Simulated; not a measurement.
Molecular dynamics on a 2×2×1 supercell (16 atoms) of LuScP₂ (ordering on rocksalt), relaxed with r2SCAN. Forces come from PBE in a PAW code: constant energy and volume (NVE), velocities drawn at 2200 K, steps of 2 fs. Classical nuclei, no spin polarisation; a few dozen steps show the first response, not equilibrium. The structure comes from a prototype and may be hypothetical.

```yaml
crystal:
  lattice:
    - [7.6692128505, 0.0, 0.0]
    - [0.0, 7.6692128505, 0.0]
    - [0.0, 0.0, 5.4223979979]
  atoms:
    - { symbol: Sc, position: [0.0, 0.0, 0.0] }
    - { symbol: P, position: [0.0, 0.0, 0.5] }
    - { symbol: Lu, position: [0.25, 0.25, 0.5] }
    - { symbol: P, position: [0.25, 0.25, 0.0] }
    - { symbol: Sc, position: [0.0, 0.5, 0.0] }
    - { symbol: P, position: [0.0, 0.5, 0.5] }
    - { symbol: Lu, position: [0.25, 0.75, 0.5] }
    - { symbol: P, position: [0.25, 0.75, 0.0] }
    - { symbol: Sc, position: [0.5, 0.0, 0.0] }
    - { symbol: P, position: [0.5, 0.0, 0.5] }
    - { symbol: Lu, position: [0.75, 0.25, 0.5] }
    - { symbol: P, position: [0.75, 0.25, 0.0] }
    - { symbol: Sc, position: [0.5, 0.5, 0.0] }
    - { symbol: P, position: [0.5, 0.5, 0.5] }
    - { symbol: Lu, position: [0.75, 0.75, 0.5] }
    - { symbol: P, position: [0.75, 0.75, 0.0] }
kpoints:
  mp_grid: { grid: [2, 2, 2] }
hamiltonian:
  xc: pbe
scf:
  occupations: { method: fermi_dirac, width: 0.19 }
md:
  ensemble: nve
  temperature: 2200
  timestep: 2.0
  n_steps: 30
  initial_velocities: maxwell_boltzmann
  seed: 9606
```

Command: `dft run input.yaml --threads 4 --pin off --max-ram 3686MiB --backend cpu --events-out ev --progress --plain --runs-dir out`. Wall time 2.4 min on 4 threads of Arm Neoverse V2 (shared host), load about 0.9 per core; peak host memory 1.3 GiB.

```tsv
step	t (fs)	T (K)	free energy F from step 0 (meV/atom)	kinetic energy (meV/atom)	largest force (eV/Å)
0	0	2200	0.0	266.6	0.00
1	2	2187	1.6	265.0	0.31
2	4	2147	6.4	260.2	0.62
3	6	2082	14.4	252.2	0.93
4	8	1991	25.3	241.3	1.25
5	10	1879	38.9	227.7	1.56
6	12	1748	54.9	211.8	1.87
7	14	1603	72.5	194.2	2.16
8	16	1450	91.1	175.7	2.42
9	18	1296	109.8	157.0	2.66
10	20	1149	127.6	139.3	2.85
11	22	1017	143.6	123.3	3.11
12	24	908	157.0	110.0	3.31
13	26	826	166.9	100.1	3.42
14	28	775	173.1	93.9	3.44
15	30	755	175.5	91.5	3.38
16	32	764	174.3	92.6	3.22
17	34	798	170.2	96.7	3.10
18	36	851	163.7	103.1	2.98
19	38	915	155.9	110.9	2.83
20	40	985	147.4	119.3	2.68
21	42	1053	139.1	127.6	2.52
22	44	1115	131.6	135.1	2.36
23	46	1167	125.2	141.5	2.21
24	48	1208	120.4	146.3	2.07
25	50	1235	117.1	149.6	2.10
26	52	1248	115.4	151.3	2.21
27	54	1250	115.2	151.5	2.33
28	56	1240	116.4	150.3	2.42
29	58	1221	118.7	148.0	2.45
30	60	1194	122.0	144.7	2.43
```

The temperature starts at 2200 K, is lowest at step 15 (755 K, 30 fs) and ends at 1194 K. The atoms start on their lattice sites with kinetic energy alone, so much of it first passes into potential energy. The conserved energy stays within 0.41 meV an atom. By the last step the atoms have moved 0.23 Å in the root mean square, the drift of the whole cell taken out, 0.40 Å at most.

Positions (Å) and forces (eV/Å) at step 30:
```
Sc  -0.175  -0.112   0.058     0.463   0.118  -0.109
P   -0.103  -0.170   2.789    -0.162   0.891  -0.259
Lu   1.608   1.804   2.623     1.970   0.448   0.359
P    2.060   1.811  -0.074    -1.141   0.109   0.247
Sc   0.079   3.762   0.095     0.011   0.147  -0.403
P    0.188   4.067   2.813    -0.562  -1.095  -0.291
Lu   2.142   5.990   2.869    -1.260  -1.725  -0.441
P    1.855   5.656   0.124    -0.032   0.013  -0.098
Sc   3.688  -0.229   0.021     0.780   0.730   0.232
P    3.901   0.083   2.718     0.645   0.610  -0.052
Lu   5.944   2.139   2.633    -1.083  -1.000   0.509
P    5.543   1.825  -0.041     2.065  -1.276  -0.033
Sc   4.013   3.602  -0.052    -1.836   1.590   0.091
P    3.731   3.775   2.675     0.368  -0.238   0.062
Lu   5.672   5.634   2.655    -0.269   0.452   0.629
P    5.766   5.603   0.019     0.043   0.225  -0.441
```
